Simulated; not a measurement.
Theory: DFT PBE, scalar-relativistic, plane waves, PAW. Settings: cutoff 420 eV, Γ-centred meshes spaced at most about 0.3 Å⁻¹ (2π included), Gaussian smearing. No spin polarisation in the final relaxations.

All energies are static (0 K, no zero-point motion). All come from trial cells, and lower structures may exist.

Question: These unrelaxed guesses for Al3BP4 are each relaxed within their symmetry. Order them by the energy at which they end, lowest first.
1.

```xyz
8
Lattice="-2.5631 2.5631 5.1263 2.5631 -2.5631 5.1263 2.5631 2.5631 -5.1263" Properties=species:S:1:pos:R:3 pbc="T T T"
Al    0.0000    2.5631    2.5631
Al    0.0000    0.0000    0.0000
Al    2.5631    0.0000    2.5631
B     0.0000    0.0000    5.1263
P    -1.2816    1.2816    6.4078
P     1.2816    1.2816   -1.2816
P     1.2816   -1.2816    6.4078
P     1.2816    1.2816    3.8447
```

2.

```xyz
8
Lattice="3.6248 0.0000 0.0000 0.0000 3.6248 0.0000 0.0000 0.0000 10.2525" Properties=species:S:1:pos:R:3 pbc="T T T"
Al    0.0000    0.0000    7.6894
Al    0.0000    0.0000    2.5631
Al    1.8124    1.8124    0.0000
B     1.8124    1.8124    5.1263
P     1.8124    0.0000    6.4078
P     0.0000    1.8124    3.8447
P     1.8124    0.0000    1.2816
P     0.0000    1.8124    8.9709
```

3.

```xyz
8
Lattice="5.1263 0.0000 0.0000 0.0000 5.1263 0.0000 0.0000 0.0000 5.1263" Properties=species:S:1:pos:R:3 pbc="T T T"
Al    2.5631    0.0000    2.5631
Al    2.5631    2.5631    0.0000
Al    0.0000    2.5631    2.5631
B     0.0000    0.0000    0.0000
P     1.2816    3.8447    3.8447
P     1.2816    1.2816    1.2816
P     3.8447    3.8447    1.2816
P     3.8447    1.2816    3.8447
```

4.

```xyz
8
Lattice="3.6056 0.0000 0.0000 -1.8028 3.1226 0.0000 0.0000 0.0000 11.9649" Properties=species:S:1:pos:R:3 pbc="T T T"
Al    1.8028    1.0409    8.9761
Al    0.0000    2.0817    0.0024
Al    0.0000    2.0817    5.9849
B     1.8028    1.0409    2.9937
P     1.8028    1.0409    5.2322
P     1.8028    1.0409   11.2147
P     0.0000    2.0817    2.2410
P     0.0000    2.0817    8.2235
```

Answer: 1 (ends in I-42m, 0 meV/atom), 3 (ends in P-43m, 47 meV/atom), 2 (ends in P-4m2, 70 meV/atom), 4 (ends in P3m1, 100 meV/atom).

With atoms moved at random, P3m1 came back. Other cells relaxed within their symmetry can be saddle points. Some structure types and database cells were kept out of the candidates from the start, so a known form may be missing.

Run times: 4 of the runs behind this (PBE cell relaxation; inputs of 8 atoms) needed 29 s to 2.2 min of wall time each, on one thread of Arm Neoverse V1. Launch command: `dft run input.yaml --threads 1 --pin off --max-ram 2560MiB --backend cpu --events-out ev --progress --plain --runs-dir out`. The hosts were shared, and the program was a development build.
